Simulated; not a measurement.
The calculation used DFT PBE, scalar-relativistic, plane waves, PAW. All cells share a 420 eV cutoff and Γ-centred k meshes spaced at most about 0.3 Å⁻¹ (about 0.25 or finer for metals, 2π included). No spin polarisation.

All energies are static (0 K, no zero-point motion).

Two relaxed structures of Zn3CdS4:

A.

```
CELL_PARAMETERS angstrom
4.71361 0.00000 0.00000
0.00000 4.71361 0.00000
0.00000 0.00000 7.09249
ATOMIC_POSITIONS crystal
Zn 0.00000 0.00000 0.50000
Zn 0.50000 0.50000 0.26180
Zn 0.50000 0.50000 0.73820
Cd 0.00000 0.00000 0.00000
S 0.00000 0.50000 0.25797
S 0.50000 0.00000 0.25797
S 0.00000 0.50000 0.74203
S 0.50000 0.00000 0.74203
```

B.

```
CELL_PARAMETERS angstrom
3.92143 0.00000 0.00000
0.00000 3.92143 0.00000
0.00000 0.00000 11.19598
ATOMIC_POSITIONS crystal
Zn 0.50000 0.50000 0.26219
Zn 0.00000 0.00000 0.50000
Zn 0.50000 0.50000 0.73781
Cd 0.00000 0.00000 0.00000
S 0.50000 0.00000 0.38115
S 0.00000 0.50000 0.61885
S 0.50000 0.00000 0.85585
S 0.00000 0.50000 0.14415
```

Question: Which would you expect to be lower, and how large is the difference?

Answer: B is lower, by 0.70 eV/atom. A has space group P4/mmm (No. 123), 19.7 Å³/atom and no gap on its mesh; B has Zn and Cd ordered on zinc blende sites, space group P-4m2 (No. 115), 21.5 Å³/atom and a gap of 1.63 eV. Counting S atoms around Cd and Zn (those within 1.25 times the shortest such distance or 1.15 times the sum of covalent radii; the shortest distance is added where it is long for a bond; a slash parts the counts of unlike sites), A has Zn 4/8 from 2.9 Å, Cd 8 from 3.0 Å and B has Zn 4, Cd 4. The lower one is the more open, so pressure narrows the difference. Both come from invented guesses.

Kohn–Sham gaps at this level usually fall short of measured ones. The zero gap of P4/mmm may come from the functional, which often closes small gaps. Cells relaxed within their symmetry can be saddle points.

The large preference for B reflects how well tetrahedral sites suit Zn and Cd in a sulfide. Both cations have a filled d shell, so directional bonding comes mainly from their s and p orbitals with S 3p, and four tetrahedral bonds serve it well. In A, one kind of Zn lies almost in the plane of its four S neighbours, a geometry for which a d¹⁰ ion gains no ligand-field stabilisation. The other Zn and the Cd sit in eightfold cages, where the Zn–S contacts from 2.9 Å are too long for strong bonds. A's denser packing therefore doesn't make up for its poorer bonding.

B's gap fits the usual picture of filled, mainly S 3p states below empty states with strong cation s character. Its coordinates also show the S layers moved away from Cd along the c axis, which makes room for the larger cation within a shared in-plane lattice. The comparison doesn't show whether this ordering is favoured over other cation arrangements or over separation into ZnS and CdS.
